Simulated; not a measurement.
# Ca, omega (AlB2-type): geometry optimisation

These are results of DFT, r2SCAN, plane waves (500 eV) with PAW, scalar-relativistic, not measurements. The PAW files were generated under PBE, with cores re-solved for the functional.

k-point mesh 6×6×8, Fermi-Dirac smearing 0.1 eV, no spin polarisation. Cell and atoms relax.

Starting structure:

```yaml
crystal:
  lattice:
    - [6.2706255792, 0.0, 0.0]
    - [-3.1353127896, 5.4305210492, 0.0]
    - [0.0, 0.0, 3.8438934801]
  atoms:
    - { symbol: Ca, position: [0.0, 0.0, 0.0] }
    - { symbol: Ca, position: [0.3333333333, 0.6666666667, 0.5] }
    - { symbol: Ca, position: [0.6666666667, 0.3333333333, 0.5] }
hamiltonian:
  xc: r2scan
  pseudopotentials:
    kind: paw
    paw:
      Ca: "pseudopotentials/Ca.paw"
basis:
  ecutwfc: 500
  fft_grid_basis: typed
kpoints:
  mp_grid: { grid: [6, 6, 8], shift: [0, 0, 0] }
magnetization:
  spin_polarized: false
scf:
  occupations: { method: fermi_dirac, width: 0.1 }
relax:
  max_steps: 60
  f_tol: 0.01
  cell: {}
```

The pressure at the start is 0.0 GPa. By how much does the volume change?

From 43.63 to 43.60 Å³ per atom, -0.1 %. The final cell has a = 6.334 Å, c = 3.764 Å (c/a = 0.594).

How much energy does the relaxation gain?

2.6 meV per atom.

Run time: the r2SCAN relaxation behind this (3 atoms in its input) took 73 s (wall time) on one thread of Intel Xeon Platinum 8259CL (Skylake/Cascade Lake). The command was `dft run input.yaml --threads 1 --pin off --max-ram 3584MiB --backend cpu --events-out ev --progress --plain --runs-dir out`. The host was shared, and the program was a development build.
